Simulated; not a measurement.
# LaOF (P4/nmm): the equilibrium volume, part 2 of 2

At what volume is LaOF (P4/nmm) free of pressure? The cell was built by placing the elements on the sites of a structure type; the runs don't test whether it is the stable form.

DFT PBEsol, scalar-relativistic, plane waves, PAW. The steps go on from the part before.

## Step 4: Full relaxation

Input file input.yaml:

```yaml
crystal:
  lattice:
    - [3.9381723526, 0.0, 0.0]
    - [0.0, 3.9381723526, 0.0]
    - [0.0, 0.0, 6.0029759413]
  atoms:
    - { symbol: La, position: [0.5, 0.0, 0.2088389806] }
    - { symbol: La, position: [0.0, 0.5, 0.7911610194] }
    - { symbol: O, position: [0.0, 0.0, 0.0] }
    - { symbol: O, position: [0.5, 0.5, 0.0] }
    - { symbol: F, position: [0.5, 0.0, 0.6134583276] }
    - { symbol: F, position: [0.0, 0.5, 0.3865416724] }
basis:
  ecutwfc: 420
kpoints:
  mp_grid: { grid: [6, 6, 4] }
hamiltonian:
  xc: pbesol
scf:
  occupations: { method: gaussian, width: 0.02 }
output:
  forces: true
  stress: true
  eigenvalues: true
  write_density: true
  write_potential: true
  elf: true
  volumetric_format: npy
relax:
  adjacent_minimum: "off"
  f_tol: 0.005
  max_steps: 80
  cell: { stress_tol: 0.05 }
```

Started as:

```console
> dft run input.yaml --threads 8 --pin off --max-ram 14336MiB --backend cpu --events-out ev --progress --plain --runs-dir out
```

Output:

```text
Warning: RAYON_NUM_THREADS=8 ignored (pool sized by the plan → 8); use --threads N
Engine: dft, aarch64-unknown-linux-gnu
Pseudopotentials: kind: paw
Pseudopotential: La, paw, valence charge 11, recommended cutoff 420 eV (normal), La.paw
Pseudopotential: O, paw, valence charge 6, recommended cutoff 420 eV (normal), O.paw
Pseudopotential: F, paw, valence charge 7, recommended cutoff 420 eV (normal), F.paw
Functional definition: PBEsol
  exchange = pbesol_x
  correlation = pbesol_c
Crystal: 6 atoms, lattice volume = 93.101 Å³
Basis set: ecut = 420 eV, 1813 PW (Γ), exchange–correlation on 54×54×90 points (8 copies of the dense FFT grid, shifted against one another)
Bands: 30, of which v1, the nominal top of the filled ones, is band 24 counted from 1 (23 counted from 0)
Symmetry: 16 space group operations
Space group: P4/nmm (ITA 129), of the structure as read, at distance tolerance 4.5e-5 Å
k-points: 30 of 144
Non-local potential: La, projectors of the file, l = 0: 3, l = 1: 2, l = 2: 2, l = 3: 3
Non-local potential: O, projectors of the file, l = 0: 2, l = 1: 2, l = 2: 1
Non-local potential: F, projectors of the file, l = 0: 2, l = 1: 2, l = 2: 1
PAW form: soft (Blöchl's): semilocal exchange-correlation on the pseudo side does not see the compensation charge
PAW frozen core: La, regenerated for the run's functional, and the local potential with it (the file was generated under x = pbe(κ = 0.804, μ = 0.2195149727645171), c = pbe(β = 0.06672455060314922))
PAW frozen core: O, regenerated for the run's functional, and the local potential with it (the file was generated under x = pbe(κ = 0.804, μ = 0.2195149727645171), c = pbe(β = 0.06672455060314922))
PAW frozen core: F, regenerated for the run's functional, and the local potential with it (the file was generated under x = pbe(κ = 0.804, μ = 0.2195149727645171), c = pbe(β = 0.06672455060314922))
PAW one-centre angular grid: La, 590 points (default); XC on 64 Gauss nodes
PAW one-centre angular grid: O, 110 points (default); XC on 64 Gauss nodes
PAW one-centre angular grid: F, 110 points (default); XC on 64 Gauss nodes
Initial density: superposition of atomic densities (neutral atoms: chi_scale 0, normalization atom), corrected by the library's trained network
Initial wavefunctions: pseudopotential atomic-orbital guess
Functional: x = pbesol(κ = 0.804, μ = 0.12345679012345678), c = pbesol(β = 0.046)
SCF iter   1: F=—  HF=-15057.226395 eV  |F-HF|=—  |Δ(HF+E_count)|=         —  Δρ=1.59e-2  dr2=1.78e-1  ethr=1.77e-3  ⟨swp⟩=6.3  Hψ=4068  notcnv=0
preconditioner: auto → Resta (q_TF=auto, 2.443 Å⁻¹)  ε∞=4.8  [insulator: Δε(μ)=4.085 eV  Ē_g=13.160 eV  σ=0.020 eV  W_gap=1.00  n_scr=20 (ndim 8)  ℏωp=25.5 eV  f_vac=0.029  D(μ)=0.00/eV (n_scr^D=0)  ε∞_Penn≈4.8]
SCF iter   2: F=—  HF=-15057.185776 eV  |F-HF|=—  |Δ(HF+E_count)|=   4.06e-2  Δρ=4.42e-3  dr2=1.21e-2  ethr=3.71e-4  ⟨swp⟩=3.7  Hψ=2143  notcnv=0  defer=31
SCF iter   3: F=—  HF=-15057.183562 eV  |F-HF|=—  |Δ(HF+E_count)|=   2.21e-3  Δρ=1.27e-3  dr2=1.19e-3  ethr=2.52e-5  ⟨swp⟩=3.4  Hψ=1614  notcnv=0  defer=31
SCF iter   4: F=—  HF=-15057.183786 eV  |F-HF|=—  |Δ(HF+E_count)|=   2.24e-4  Δρ=5.85e-4  dr2=2.79e-4  ethr=2.47e-6  ⟨swp⟩=2.9  Hψ=1772  notcnv=0  defer=31
SCF iter   5: F=—  HF=-15057.183755 eV  |F-HF|=—  |Δ(HF+E_count)|=   3.12e-5  Δρ=1.56e-4  dr2=1.94e-5  ethr=5.80e-7  ⟨swp⟩=2.0  Hψ=1454  notcnv=0  defer=31
SCF iter   6: F=—  HF=-15057.183827 eV  |F-HF|=—  |Δ(HF+E_count)|=   7.21e-5  Δρ=3.01e-5  dr2=9.34e-7  ethr=4.03e-8  ⟨swp⟩=2.0  Hψ=1404  notcnv=0  defer=31
SCF iter   7: F=-15057.183828 eV  HF=-15057.183828 eV  |F-HF|=2.43e-8  |Δ(HF+E_count)|=   4.28e-7  Δρ=7.49e-6  dr2=6.83e-8  ethr=2.08e-10  ⟨swp⟩=14.8  Hψ=7287  notcnv=0
SCF 1 converged in 7 iterations: F = -15057.183828 eV  dr2 = 6.83e-8
relax step   1: F+E_penalty+E_count = -15057.18382767 eV  Δ(F+E_penalty+E_count) = +0.000e0 eV  max|allowed force component| = 1.509e-3 eV/Å  Δτ_max = 0.0000 Å  P = +0.026 GPa  Ω = 93.101 Å³  (7 SCF iters, dr2 threshold 1.00e-7 eV, accepted)
Crystal: 6 atoms, lattice volume = 93.005 Å³
Basis set: ecut = 420 eV, 1803 PW (Γ), exchange–correlation on 54×54×90 points (8 copies of the dense FFT grid, shifted against one another)
Initial density: handed on by an earlier stage of this run
Initial wavefunctions: those handed on with the density
iter 1 solved again at ethr=8.18e-6 eV; its pass at ethr=3.10e-3 eV (dr2=3.93e-3 eV) is discarded
SCF iter   1: F=—  HF=-15057.185186 eV  |F-HF|=—  |Δ(HF+E_count)|=         —  Δρ=2.78e-3  dr2=3.91e-3  ethr=8.18e-6  ⟨swp⟩=1.9  Hψ=6065  notcnv=0
preconditioner: auto → Resta (q_TF=auto, 2.444 Å⁻¹)  ε∞=4.7  [insulator: Δε(μ)=4.252 eV  Ē_g=13.326 eV  σ=0.020 eV  W_gap=1.00  n_scr=20 (ndim 8)  ℏωp=25.5 eV  f_vac=0.028  D(μ)=0.00/eV (n_scr^D=0)  ε∞_Penn≈4.7]
SCF iter   2: F=—  HF=-15057.183813 eV  |F-HF|=—  |Δ(HF+E_count)|=   1.37e-3  Δρ=1.25e-3  dr2=8.35e-4  ethr=8.14e-6  ⟨swp⟩=2.0  Hψ=1173  notcnv=0
SCF iter   3: F=—  HF=-15057.183493 eV  |F-HF|=—  |Δ(HF+E_count)|=   3.20e-4  Δρ=2.59e-4  dr2=2.91e-5  ethr=1.74e-6  ⟨swp⟩=2.0  Hψ=1489  notcnv=0
SCF iter   4: F=—  HF=-15057.183543 eV  |F-HF|=—  |Δ(HF+E_count)|=   5.02e-5  Δρ=1.13e-4  dr2=6.97e-6  ethr=6.07e-8  ⟨swp⟩=2.0  Hψ=1560  notcnv=0
SCF iter   5: F=—  HF=-15057.183543 eV  |F-HF|=—  |Δ(HF+E_count)|=   3.07e-8  Δρ=5.05e-5  dr2=1.33e-6  ethr=1.45e-8  ⟨swp⟩=2.3  Hψ=1490  notcnv=0
SCF iter   6: F=-15057.183543 eV  HF=-15057.183544 eV  |F-HF|=2.24e-7  |Δ(HF+E_count)|=   2.41e-7  Δρ=2.02e-5  dr2=3.42e-7  ethr=8.23e-10  ⟨swp⟩=12.2  Hψ=7142  notcnv=0
SCF 2 converged in 6 iterations: F = -15057.183543 eV  dr2 = 3.42e-7
relax step   2: F+E_penalty+E_count = -15057.18354333 eV  Δ(F+E_penalty+E_count) = +2.843e-4 eV  max|allowed force component| = 6.906e-2 eV/Å  Δτ_max = 0.0186 Å  P = +0.029 GPa  Ω = 93.005 Å³  energy of the carried Pulay correction = +3.205e-4 eV  (6 SCF iters, dr2 threshold 3.95e-7 eV, rejected (line search))
Crystal: 6 atoms, lattice volume = 93.348 Å³
Basis set: ecut = 420 eV, 1811 PW (Γ), exchange–correlation on 54×54×90 points (8 copies of the dense FFT grid, shifted against one another)
iter 1 solved again at ethr=1.05e-5 eV; its pass at ethr=3.10e-3 eV (dr2=5.04e-3 eV) is discarded
SCF iter   1: F=—  HF=-15057.185803 eV  |F-HF|=—  |Δ(HF+E_count)|=         —  Δρ=3.08e-3  dr2=5.44e-3  ethr=1.05e-5  ⟨swp⟩=2.5  Hψ=5586  notcnv=0
preconditioner: auto → Resta (q_TF=auto, 2.442 Å⁻¹)  ε∞=4.7  [insulator: Δε(μ)=4.337 eV  Ē_g=13.332 eV  σ=0.020 eV  W_gap=1.00  n_scr=20 (ndim 8)  ℏωp=25.5 eV  f_vac=0.030  D(μ)=0.00/eV (n_scr^D=0)  ε∞_Penn≈4.7]
SCF iter   2: F=—  HF=-15057.184000 eV  |F-HF|=—  |Δ(HF+E_count)|=   1.80e-3  Δρ=1.38e-3  dr2=1.10e-3  ethr=1.05e-5  ⟨swp⟩=2.2  Hψ=1328  notcnv=0
SCF iter   3: F=—  HF=-15057.183610 eV  |F-HF|=—  |Δ(HF+E_count)|=   3.90e-4  Δρ=4.55e-4  dr2=1.43e-4  ethr=2.29e-6  ⟨swp⟩=2.6  Hψ=1746  notcnv=0
SCF iter   4: F=—  HF=-15057.183582 eV  |F-HF|=—  |Δ(HF+E_count)|=   2.78e-5  Δρ=1.40e-4  dr2=6.37e-6  ethr=2.97e-7  ⟨swp⟩=2.0  Hψ=1391  notcnv=0
SCF iter   5: F=—  HF=-15057.183644 eV  |F-HF|=—  |Δ(HF+E_count)|=   6.13e-5  Δρ=3.95e-5  dr2=9.52e-7  ethr=1.33e-8  ⟨swp⟩=2.0  Hψ=1495  notcnv=0
SCF iter   6: F=—  HF=-15057.183643 eV  |F-HF|=—  |Δ(HF+E_count)|=   7.41e-7  Δρ=1.15e-5  dr2=9.26e-8  ethr=1.98e-9  ⟨swp⟩=2.0  Hψ=1526  notcnv=0
SCF iter   7: F=—  HF=-15057.183643 eV  |F-HF|=—  |Δ(HF+E_count)|=   1.23e-7  Δρ=3.10e-6  dr2=7.54e-9  ethr=1.93e-10  ⟨swp⟩=2.2  Hψ=1602  notcnv=0
SCF iter   8: F=—  HF=-15057.183643 eV  |F-HF|=—  |Δ(HF+E_count)|=   1.27e-8  Δρ=4.56e-7  dr2=2.76e-10  ethr=1.57e-11  ⟨swp⟩=2.0  Hψ=1481  notcnv=0
SCF iter   9: F=-15057.183643 eV  HF=-15057.183643 eV  |F-HF|=9.09e-12  |Δ(HF+E_count)|=  5.20e-10  Δρ=1.06e-7  dr2=2.11e-11  ethr=1.00e-12  ⟨swp⟩=7.8  Hψ=5084  notcnv=0
SCF 3 converged in 9 iterations: F = -15057.183643 eV  dr2 = 2.11e-11
relax step   3: F+E_penalty+E_count = -15057.18364309 eV  Δ(F+E_penalty+E_count) = +1.846e-4 eV  max|allowed force component| = 8.451e-2 eV/Å  Δτ_max = 0.0054 Å  P = +0.058 GPa  Ω = 93.348 Å³  energy of the carried Pulay correction = -8.526e-4 eV  (9 SCF iters, accepted)
Crystal: 6 atoms, lattice volume = 93.173 Å³
iter 1 solved again at ethr=6.62e-7 eV; its pass at ethr=3.10e-3 eV (dr2=3.18e-4 eV) is discarded
SCF iter   1: F=—  HF=-15057.184559 eV  |F-HF|=—  |Δ(HF+E_count)|=         —  Δρ=6.82e-4  dr2=3.54e-4  ethr=6.62e-7  ⟨swp⟩=2.6  Hψ=5529  notcnv=0
preconditioner: auto → Resta (q_TF=auto, 2.443 Å⁻¹)  ε∞=4.7  [insulator: Δε(μ)=4.272 eV  Ē_g=13.328 eV  σ=0.020 eV  W_gap=1.00  n_scr=20 (ndim 8)  ℏωp=25.5 eV  f_vac=0.028  D(μ)=0.00/eV (n_scr^D=0)  ε∞_Penn≈4.7]
SCF iter   2: F=—  HF=-15057.184524 eV  |F-HF|=—  |Δ(HF+E_count)|=   3.58e-5  Δρ=3.30e-4  dr2=7.32e-5  ethr=6.62e-7  ⟨swp⟩=2.2  Hψ=1332  notcnv=0
SCF iter   3: F=—  HF=-15057.184506 eV  |F-HF|=—  |Δ(HF+E_count)|=   1.78e-5  Δρ=1.50e-4  dr2=1.80e-5  ethr=1.52e-7  ⟨swp⟩=2.0  Hψ=1560  notcnv=0
SCF iter   4: F=—  HF=-15057.184503 eV  |F-HF|=—  |Δ(HF+E_count)|=   2.67e-6  Δρ=3.88e-5  dr2=1.25e-6  ethr=3.75e-8  ⟨swp⟩=2.0  Hψ=1267  notcnv=0
SCF iter   5: F=—  HF=-15057.184504 eV  |F-HF|=—  |Δ(HF+E_count)|=   7.05e-7  Δρ=2.89e-5  dr2=5.37e-7  ethr=9.30e-10  ⟨swp⟩=12.5  Hψ=7254  notcnv=0
SCF iter   6: F=-15057.184504 eV  HF=-15057.184504 eV  |F-HF|=1.94e-8  |Δ(HF+E_count)|=   4.49e-8  Δρ=5.74e-6  dr2=3.20e-8  ethr=9.30e-10  ⟨swp⟩=8.2  Hψ=5991  notcnv=0
SCF 4 converged in 6 iterations: F = -15057.184504 eV  dr2 = 3.20e-8
relax step   4: F+E_penalty+E_count = -15057.18450395 eV  Δ(F+E_penalty+E_count) = -8.609e-4 eV  max|allowed force component| = 9.253e-3 eV/Å  Δτ_max = 0.0041 Å  P = +0.110 GPa  Ω = 93.173 Å³  energy of the carried Pulay correction = -2.527e-4 eV  (6 SCF iters, dr2 threshold 4.46e-7 eV, accepted)
Crystal: 6 atoms, lattice volume = 93.232 Å³
iter 1 solved again at ethr=2.88e-8 eV; its pass at ethr=3.10e-3 eV (dr2=1.38e-5 eV) is discarded
SCF iter   1: F=—  HF=-15057.184286 eV  |F-HF|=—  |Δ(HF+E_count)|=         —  Δρ=1.10e-4  dr2=1.46e-5  ethr=2.88e-8  ⟨swp⟩=2.5  Hψ=5734  notcnv=0
preconditioner: auto → Resta (q_TF=auto, 2.443 Å⁻¹)  ε∞=4.7  [insulator: Δε(μ)=4.284 eV  Ē_g=13.331 eV  σ=0.020 eV  W_gap=1.00  n_scr=20 (ndim 8)  ℏωp=25.5 eV  f_vac=0.028  D(μ)=0.00/eV (n_scr^D=0)  ε∞_Penn≈4.7]
SCF iter   2: F=—  HF=-15057.184343 eV  |F-HF|=—  |Δ(HF+E_count)|=   5.69e-5  Δρ=6.63e-5  dr2=3.34e-6  ethr=2.88e-8  ⟨swp⟩=2.1  Hψ=1340  notcnv=0
SCF iter   3: F=—  HF=-15057.184342 eV  |F-HF|=—  |Δ(HF+E_count)|=   7.43e-7  Δρ=2.64e-5  dr2=1.16e-6  ethr=6.97e-9  ⟨swp⟩=2.0  Hψ=1369  notcnv=0
SCF iter   4: F=-15057.184342 eV  HF=-15057.184342 eV  |F-HF|=8.50e-9  |Δ(HF+E_count)|=   2.07e-7  Δρ=7.77e-6  dr2=6.07e-8  ethr=1.53e-10  ⟨swp⟩=8.0  Hψ=6531  notcnv=0
SCF 5 converged in 4 iterations: F = -15057.184342 eV  dr2 = 6.07e-8
relax step   5: F+E_penalty+E_count = -15057.18434218 eV  Δ(F+E_penalty+E_count) = +1.618e-4 eV  max|allowed force component| = 5.402e-3 eV/Å  Δτ_max = 0.0007 Å  P = +0.045 GPa  Ω = 93.232 Å³  energy of the carried Pulay correction = -4.558e-4 eV  (4 SCF iters, dr2 threshold 7.33e-8 eV, accepted)
Crystal: 6 atoms, lattice volume = 93.264 Å³
iter 1 solved again at ethr=1.27e-8 eV; its pass at ethr=3.10e-3 eV (dr2=6.12e-6 eV) is discarded
SCF iter   1: F=—  HF=-15057.184178 eV  |F-HF|=—  |Δ(HF+E_count)|=         —  Δρ=6.50e-5  dr2=6.11e-6  ethr=1.27e-8  ⟨swp⟩=2.8  Hψ=5612  notcnv=0
preconditioner: auto → Resta (q_TF=auto, 2.442 Å⁻¹)  ε∞=4.7  [insulator: Δε(μ)=4.282 eV  Ē_g=13.328 eV  σ=0.020 eV  W_gap=1.00  n_scr=20 (ndim 8)  ℏωp=25.5 eV  f_vac=0.028  D(μ)=0.00/eV (n_scr^D=0)  ε∞_Penn≈4.7]
SCF iter   2: F=—  HF=-15057.184238 eV  |F-HF|=—  |Δ(HF+E_count)|=   6.03e-5  Δρ=3.17e-5  dr2=9.16e-7  ethr=1.27e-8  ⟨swp⟩=2.0  Hψ=1260  notcnv=0
SCF iter   3: F=—  HF=-15057.184237 eV  |F-HF|=—  |Δ(HF+E_count)|=   9.20e-7  Δρ=1.25e-5  dr2=3.96e-7  ethr=1.91e-9  ⟨swp⟩=3.0  Hψ=1554  notcnv=0
SCF iter   4: F=—  HF=-15057.184237 eV  |F-HF|=—  |Δ(HF+E_count)|=   9.42e-8  Δρ=6.10e-6  dr2=3.25e-8  ethr=8.24e-10  ⟨swp⟩=2.0  Hψ=1404  notcnv=0
SCF iter   5: F=—  HF=-15057.184237 eV  |F-HF|=—  |Δ(HF+E_count)|=  9.68e-10  Δρ=3.04e-6  dr2=8.00e-9  ethr=6.76e-11  ⟨swp⟩=2.0  Hψ=1539  notcnv=0
SCF iter   6: F=-15057.184237 eV  HF=-15057.184237 eV  |F-HF|=5.69e-10  |Δ(HF+E_count)|=   1.01e-9  Δρ=6.70e-7  dr2=4.09e-10  ethr=3.80e-12  ⟨swp⟩=5.3  Hψ=5301  notcnv=0
SCF 6 converged in 6 iterations: F = -15057.184237 eV  dr2 = 4.09e-10
relax step   6: F+E_penalty+E_count = -15057.18423711 eV  Δ(F+E_penalty+E_count) = +1.051e-4 eV  max|allowed force component| = 2.869e-4 eV/Å  Δτ_max = 0.0001 Å  P = -0.001 GPa  Ω = 93.264 Å³  energy of the carried Pulay correction = -5.657e-4 eV  (6 SCF iters, dr2 threshold 1.82e-9 eV, accepted)
Basis set: ecut = 420 eV, 1811 PW (Γ), exchange–correlation on 54×54×80 points (8 copies of the dense FFT grid, shifted against one another)
Initial wavefunctions: pseudopotential atomic-orbital guess (no wavefunctions were taken with the density)
iter 1 solved again at ethr=6.08e-8 eV; its pass at ethr=3.10e-3 eV (dr2=2.92e-5 eV) is discarded
SCF iter   1: F=—  HF=-15057.184987 eV  |F-HF|=—  |Δ(HF+E_count)|=         —  Δρ=7.61e-5  dr2=3.41e-7  ethr=6.08e-8  ⟨swp⟩=5.3  Hψ=7083  notcnv=0
preconditioner: auto → Resta (q_TF=auto, 2.442 Å⁻¹)  ε∞=4.7  [insulator: Δε(μ)=4.283 eV  Ē_g=13.328 eV  σ=0.020 eV  W_gap=1.00  n_scr=20 (ndim 8)  ℏωp=25.5 eV  f_vac=0.028  D(μ)=0.00/eV (n_scr^D=0)  ε∞_Penn≈4.7]
SCF iter   2: F=—  HF=-15057.184910 eV  |F-HF|=—  |Δ(HF+E_count)|=   7.75e-5  Δρ=3.87e-5  dr2=9.30e-8  ethr=7.10e-10  ⟨swp⟩=2.1  Hψ=1614  notcnv=0
SCF iter   3: F=—  HF=-15057.184917 eV  |F-HF|=—  |Δ(HF+E_count)|=   7.75e-6  Δρ=7.28e-6  dr2=2.86e-8  ethr=1.94e-10  ⟨swp⟩=2.0  Hψ=1552  notcnv=0
SCF iter   4: F=—  HF=-15057.184917 eV  |F-HF|=—  |Δ(HF+E_count)|=   7.09e-8  Δρ=9.61e-7  dr2=2.73e-10  ethr=5.96e-11  ⟨swp⟩=2.0  Hψ=1493  notcnv=0
SCF iter   5: F=-15057.184917 eV  HF=-15057.184917 eV  |F-HF|=8.00e-11  |Δ(HF+E_count)|=  2.78e-10  Δρ=4.47e-7  dr2=4.79e-11  ethr=1.00e-12  ⟨swp⟩=6.4  Hψ=4159  notcnv=0
SCF 7 converged in 5 iterations: F = -15057.184917 eV  dr2 = 4.79e-11
relax step   7: F+E_penalty+E_count = -15057.18491733 eV  Δ(F+E_penalty+E_count) = -6.802e-4 eV  max|allowed force component| = 2.614e-4 eV/Å  Δτ_max = 0.0000 Å  P = +0.012 GPa  Ω = 93.264 Å³  stress off target by 3.29e-2 GPa  SCF on the basis re-selected at this cell (its energy is not comparable with the rows above)  (5 SCF iters)
basis re-selected at this cell: Δ(F+E_penalty+E_count) = -6.802e-4 eV, ΔP = +0.013 GPa vs the last step (what re-selecting the basis moved, of the pressure what is left beyond the Pulay correction that the steps carried, after the strain that the cell walked since its last selection, with what the two solves' SCF thresholds leave and, on support functions, any second-order correction that the steps lacked; it is no measure of the basis error at this ecutwfc). The dense FFT grid was sized anew with the basis: this SCF ran on 27×27×40 points, the steps before it on 27×27×45, so part of this shift can come from that change (see relax.cell in the input reference). This SCF's stress stands 3.29e-2 GPa from its target on what of the cell is left free (relax.cell.stress_tol is 5.00e-2 GPa) and its largest allowed force component is 2.61e-4 eV/Å (relax.f_tol is 5.00e-3 eV/Å): within both
SCF converged after 5 iterations
Free energy (F): -15057.184917 eV
Harris-Foulkes:  -15057.184917 eV  (|F-HF|=8.00e-11)
Internal energy: -15057.184917 eV  (E = F + TS)
E sigma→0 (E₀):  -15057.184917 eV
Fermi energy:    10.403753 eV
--- Per-component energies (eV) ---
  E_band       = -74.238069
  E_kinetic    = 1150.516959
  E_local      = -2388.957055  (includes V_loc(G=0)·N_el)
  E_nonlocal   = 439.640413
  E_hartree    = 873.690665
  E_xc         = -582.969696
  E_vxc        = -688.546927  (∫ρ·V_xc dr)
  E_paw        = -11350.373974  (= ΣΔE_a)
  E_vpaw       = -334.281682  (= ΣTr[D̂ρ^β])
  E_aug_tail   = 0.008909  (compensation charges beyond the density's cutoff)
  E_ewald      = -3199.235619
  E_core_change = 0.494480  (= ΣΔE_core)
  E_smearing   = -0.000000  (= −TS)
  E_closure    = 0.000000  (closes the sum)
  Σ components = -15057.184917   (vs F -15057.184917, Δ=0.00e0)
--- Forces (eV/Å), atoms counted from 1 ---
  atom   1  La     0.00000000     0.00000000    -0.00026140
  atom   2  La     0.00000000     0.00000000     0.00026140
  atom   3  O      0.00000000     0.00000000     0.00000000
  atom   4  O     -0.00000000     0.00000000     0.00000000
  atom   5  F      0.00000000     0.00000000    -0.00018016
  atom   6  F      0.00000000     0.00000000     0.00018016
  max |Σ_I F_I| component: 0.00e0 eV/Å
--- Stress (GPa, compression-positive) ---
        0.032907       0.000000       0.000000
        0.000000       0.032907       0.000000
        0.000000       0.000000      -0.028697
  P = ⅓ Tr σ = 0.0124 GPa (0.124 kbar)
--- Band table (eV; the first three rows and the last of 30) ---
  k-point 0: bands = ["-21.3245", "-21.0306", "-13.1051", "-12.8877", "-8.6260", "-7.1328", "-5.1738", "-5.1738", "-4.6223", "-4.5836", "-4.5836", "-2.9495", "4.9682", "4.9682", "5.1491", "5.1492", "5.7295", "5.7295", "6.0417", "6.5554", "6.5554", "6.6671", "7.9653", "7.9653", "12.5452", "12.8107", "13.4756", "13.5475", "13.7474", "13.7474"]
  k-point 1: bands = ["-21.3067", "-21.0494", "-13.1049", "-12.8973", "-8.6072", "-7.1326", "-5.1477", "-5.1477", "-4.6148", "-4.6148", "-4.5626", "-2.9984", "4.6793", "4.9834", "4.9834", "5.4707", "5.7585", "5.7585", "6.0206", "6.4823", "6.4823", "6.7008", "8.0270", "8.0270", "12.7467", "12.9663", "13.4754", "13.4850", "13.7027", "13.7461"]
  k-point 2: bands = ["-21.2859", "-21.0712", "-13.1037", "-12.9080", "-8.5878", "-7.1324", "-5.1180", "-5.1180", "-4.6494", "-4.6494", "-4.5008", "-3.0493", "4.4553", "5.0036", "5.0036", "5.5407", "5.7750", "5.7750", "6.0007", "6.4251", "6.4251", "6.7417", "8.0814", "8.0814", "13.0446", "13.2190", "13.3137", "13.4961", "13.5431", "13.7741"]
  k-point 29: bands = ["-21.0440", "-21.0440", "-12.9950", "-12.9950", "-9.0197", "-9.0197", "-5.1831", "-5.1831", "-4.9600", "-4.9600", "-2.7461", "-2.7461", "4.5336", "4.5336", "4.7296", "4.7296", "5.8239", "5.8239", "7.4073", "7.4073", "7.6998", "7.6998", "7.9251", "7.9251", "13.4671", "13.4671", "13.5341", "13.5341", "13.6488", "13.6488"]
--- Relaxed structure (6 steps of the walk, 5 accepted, 1 SCFs on fresh bases) ---
  F+E_penalty+E_count = -15057.18491733 eV   max|allowed force component| = 2.614e-4 eV/Å   (the final SCF, on the basis selected at the relaxed cell)
  cell:  # Å, volume = 93.2639 Å³
    - [3.9508239366273252, 8.334638039063275e-35, 0.0]
    - [8.334638039063275e-35, 3.9508239366273252, 0.0]
    - [0.0, 0.0, 5.975006129714877]
  atoms:
    - { symbol: La, position: [0.5, -1.989915195130595e-38, 0.20851294934667317] }
    - { symbol: La, position: [-6.614478108614077e-36, 0.5, 0.7914870506533267] }
    - { symbol: O, position: [-3.5818473512350594e-37, -1.1183323396633906e-36, 6.02035936335223e-21] }
    - { symbol: O, position: [0.5, 0.5, 6.020359363352214e-21] }
    - { symbol: F, position: [0.5, 3.979830390259854e-39, 0.613666600654508] }
    - { symbol: F, position: [8.477038731256304e-36, 0.5, 0.386333399345492] }
```

It took 6.7 s on 8 threads of Arm Neoverse V2, shared host; peak memory 0.54 GiB.

Step by step:

```
step  energy from step 1 (meV/atom)  largest force component (eV/Å)  pressure (GPa)  volume (Å³/atom)
   1                            0.0                           0.002            0.03            15.517
   2                            0.0                           0.069            0.03            15.501
   3                            0.0                           0.085            0.06            15.558
   4                           -0.1                           0.009            0.11            15.529
   5                           -0.1                           0.005            0.05            15.539
   6                           -0.1                           0.000            0.00            15.544
   7                           -0.2                           0.000            0.01            15.544
```

Step 1 is the start. Step 2 was tried and not accepted. Step 7 repeats the geometry before it on a plane-wave basis chosen anew for the final cell, which shifts the energy by -0.1 meV/atom. The run keeps the 16 symmetry operations that it found, so it can't reach a distortion that breaks them.

This gives: volume 15.544 Å³/atom, pressure 0.01 GPa, gap on the mesh 4.28 eV.

## Step 5: Pressure against volume so far

```
step   level   mesh  relaxed  volume (Å³/atom)  pressure (GPa)
   2  PBEsol  6×6×4  nothing            16.373           -6.49
   3  PBEsol  6×6×4      all            15.517            0.03
   4  PBEsol  6×6×4      all            15.544            0.01
```

How the cell compares, before and after:

| cell as typed | before | after | change |
| --- | --- | --- | --- |
| a (Å) | 3.819 | 3.951 | +3.4 % |
| b (Å) | 3.819 | 3.951 | +3.4 % |
| c (Å) | 6.734 | 5.975 | -11.3 % |
| volume (Å³/atom) | 16.373 | 15.544 | -5.1 % |
| shortest distance (Å) | 2.360 | 2.335 | -1.0 % |
| space group | P4/nmm | P4/nmm | same |

## Step 6: What came out

This closing draws on all 2 parts. Changes of volume or cell count from the first structure of part 1.

| quantity | value |
| --- | --- |
| volume | 15.544 Å³/atom |
| pressure | 0.01 GPa |
| conventional cell | a = 3.951 Å, b = 3.951 Å, c = 5.975 Å, α = 90.00°, β = 90.00°, γ = 90.00° |
| gap on the mesh | 4.28 eV |

**Reading.** From the first run shown, the volume went from 16.37 to 15.54 Å³/atom (-5.1 %) in 3 runs, where the pressure is zero within 0.01 GPa.

These are semilocal Kohn-Sham gaps, which aren't the measured quantity. Such gaps usually fall short of the measured ones.
